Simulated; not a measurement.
## Cs₂P₂H₄O₇ single point

The input, for the program (plane waves, PAW):

```yaml
crystal:
  lattice:
    - [0.039307, 5.547918, 3.509966]
    - [-0.011968, -5.545702, 3.506701]
    - [5.214346, 0.024837, -3.487948]
  atoms:
    - { symbol: O, position: [0.27522, 0.049084, 0.056008] }
    - { symbol: O, position: [0.991308, 0.22008, 0.943791] }
    - { symbol: O, position: [0.971875, 0.245293, 0.442747] }
    - { symbol: P, position: [0.999623, 0.99921, 0.996013] }
    - { symbol: P, position: [0.754433, 0.251021, 0.50093] }
    - { symbol: H, position: [0.277088, 0.915235, 0.914412] }
    - { symbol: H, position: [0.00273, 0.364305, 0.085557] }
    - { symbol: H, position: [0.115235, 0.251355, 0.585887] }
    - { symbol: H, position: [0.664593, 0.528511, 0.415302] }
    - { symbol: Cs, position: [0.515914, 0.515574, 0.99852] }
    - { symbol: Cs, position: [0.26651, 0.766272, 0.49902] }
    - { symbol: O, position: [0.975416, 0.035912, 0.232962] }
    - { symbol: O, position: [0.801438, 0.744055, 0.7723] }
    - { symbol: O, position: [0.49623, 0.051001, 0.269497] }
    - { symbol: O, position: [0.780414, 0.224019, 0.728129] }
kpoints:
  mp_grid: { grid: [4, 4, 4], shift: [0.5, 0.0, 0.0] }
magnetization:
  spin_polarized: false
scf:
  occupations: { method: fermi_dirac }
  lower_state_search: "off"
  max_iter: 200
hamiltonian:
  pseudopotentials: { kind: paw }
  xc: pbe
basis:
  ecutwfc: 420
  fft_grid_basis: typed
output:
  forces: true
  stress: true
  eigenvalues: true
  populations: true
  elf: true
  write_potential: true
  volumetric_format: npy
  dos:
    e_range: [-12, 8]
    de: 0.05
    projected: { site_lists: { Cs: [Cs], H: [H], O: [O], P: [P] } }
checkpoint:
  read: saved_state
```

The run starts from an earlier solution of this cell. 

Excerpt of what it printed:

```
SCF iter   1: F=—  Δρ=1.41e-3  dr2=5.10e-4
SCF iter   2: F=—  Δρ=7.29e-4  dr2=1.37e-4
SCF iter   3: F=—  Δρ=3.20e-4  dr2=5.31e-5
SCF iter   4: F=—  Δρ=4.80e-5  dr2=4.24e-6
SCF iter   5: F=—  Δρ=2.17e-5  dr2=8.83e-7
SCF iter   6: F=—  Δρ=1.01e-5  dr2=2.16e-7
SCF iter   7: F=-16877.4358 eV  Δρ=4.16e-6  dr2=3.48e-8
Free energy (F): -16877.4358 eV
Harris-Foulkes:  -16877.4358 eV  (|F-HF|=2.10e-8)
Internal energy: -16877.4334 eV  (E = F + TS)
E sigma→0 (E₀):  -16877.4346 eV
Entropy (-TS):   -0.0024 eV (-0.161 meV/atom)
Fermi energy:    7.2248 eV
--- Per-component energies (eV) ---
  E_band       = -267.7143
  E_kinetic    = 1768.0156
  E_local      = -4679.9520  (includes V_loc(G=0)·N_el)
  E_nonlocal   = 470.7096
  E_hartree    = 1792.4670
  E_xc         = -1037.8780
  E_vxc        = -1098.3097  (∫ρ·V_xc dr)
  E_paw        = -12383.8905  (= ΣΔE_a)
  E_vpaw       = -313.1299  (= ΣTr[D̂ρ^β])
  E_aug_tail   = 0.0125  (compensation charges beyond the density's cutoff)
  E_ewald      = -2806.9176
  E_smearing   = -0.0024  (= −TS)
--- Forces (eV/Å), atoms counted from 1 ---
  atom   1  O     -9.4641    -5.6436     1.0558
  atom   2  O      9.1476     5.7019     0.8002
  atom   3  O      9.1202    -4.8674     2.1649
  atom   4  P      1.3171     0.4290     0.4030
  atom   5  P     -1.6623    -3.9877     0.7313
  atom   6  H      2.3797    -2.5265    -0.5828
  atom   7  H     -2.1655     2.2691    -0.6123
  atom   8  H     -2.1380    -2.6557    -0.2438
  atom   9  H      0.1700     1.8368    -0.1547
  atom  10  Cs    -0.0897     0.0114     0.4574
  atom  11  Cs     0.0015    -0.1484     0.4895
  atom  12  O     -6.1627     9.2798    -0.9451
  atom  13  O     -2.3586    -0.4877    -1.6082
  atom  14  O      5.3311     9.4890    -0.5397
  atom  15  O     -3.4263    -8.7001    -1.4157
--- Stress (GPa, compression-positive) ---
       38.4532       8.2975      -0.3496
        8.2975      28.0679       1.3621
       -0.3496       1.3621      12.1473
  P = ⅓ Tr σ = 26.2228 GPa (262.228 kbar)
--- Löwdin populations: 15 sites ---
  site symbol       q [e]
     0      O      6.5920
     1      O      6.6025
     2      O      6.5415
     3      P      2.9566
     4      P      3.3489
     5      H      0.6662
     6      H      0.6586
     7      H      0.6608
     8      H      1.2866
     9     Cs      8.1327
    10     Cs      8.1012
    11      O      6.8014
    12      O      6.8751
    13      O      6.8104
    14      O      6.7921
  spilling = 0.0159 (of n_electrons = 74.0000)
```

Absolute energies hang on the potentials; compare differences alone.

Origin: a cell with a point defect, so it need not be a known compound. Caveats: atoms or cell far from equilibrium.

The run behind this (15 atoms in its input) took 23 s on 2 threads (processor not recorded). The program was a development build.
